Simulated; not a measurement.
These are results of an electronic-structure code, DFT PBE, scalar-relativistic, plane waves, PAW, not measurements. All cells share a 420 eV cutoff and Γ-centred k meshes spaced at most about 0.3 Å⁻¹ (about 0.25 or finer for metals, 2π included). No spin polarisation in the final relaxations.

All energies are static (0 K, no zero-point motion).

Compare these two cells of BiS₂, each relaxed at this level.

A.

Space group P4_2/mnm (No. 136). a = 6.295 Å, b = 6.295 Å, c = 4.287 Å, α = 90.00°, β = 90.00°, γ = 90.00°
```csv
atom,site,symmetry,x,y,z
Bi,2a,m.mm,0.0000,0.0000,0.0000
S,4f,m.2m,0.3082,0.3082,0.0000
```

B.

Space group I4/mmm (No. 139). a = 5.568 Å, b = 5.568 Å, c = 10.484 Å, α = 90.00°, β = 90.00°, γ = 90.00°
```tsv
atom	site	symmetry	x	y	z
Bi	4e	4mm	0.0000	0.0000	0.1534
S	8g	2mm.	0.5000	0.0000	0.4000
```

Question: Which is lower in energy, and by how much?

Answer: B is lower, by 36 meV/atom. A has the rutile type, space group P4_2/mnm (No. 136), 28.3 Å³/atom and no gap on its mesh; B has space group I4/mmm (No. 139), 27.1 Å³/atom and no gap. Counting S atoms around Bi (those within 1.25 times the shortest such distance or 1.15 times the sum of covalent radii), A has Bi 6 and B has Bi 4. B holds S–S pairs (shortest 2.10 Å); in A the shortest S–S distance is 3.41 Å. In A, around Bi lie 6 S at 2.74 Å; S has 3 Bi at 2.74 Å. In B, Bi is surrounded by 4 S at 2.84 Å and 1 Bi at 3.22 Å; S has 1 S at 2.10 Å and 2 Bi at 2.84 Å. Both come from invented guesses.

Weakly bound directions are ill-defined at this level, which has no dispersion term (I4/mmm), and this can change margins and order among such cells. Spin–orbit coupling, which can matter for Bi, is left out. Cells relaxed within their symmetry can be saddle points.

Cost: of two of the runs behind this (PBE cell relaxation; inputs of 6 atoms), the shorter took 65 s of wall time and the longer 3.6 min, on one thread of Intel Xeon at 2.7 GHz. Launch command: `dft run input.yaml --threads 1 --pin off --max-ram 2560MiB --backend cpu --events-out ev --progress --plain --runs-dir out`. The hosts were shared, so the times are rough. The program was a development build.
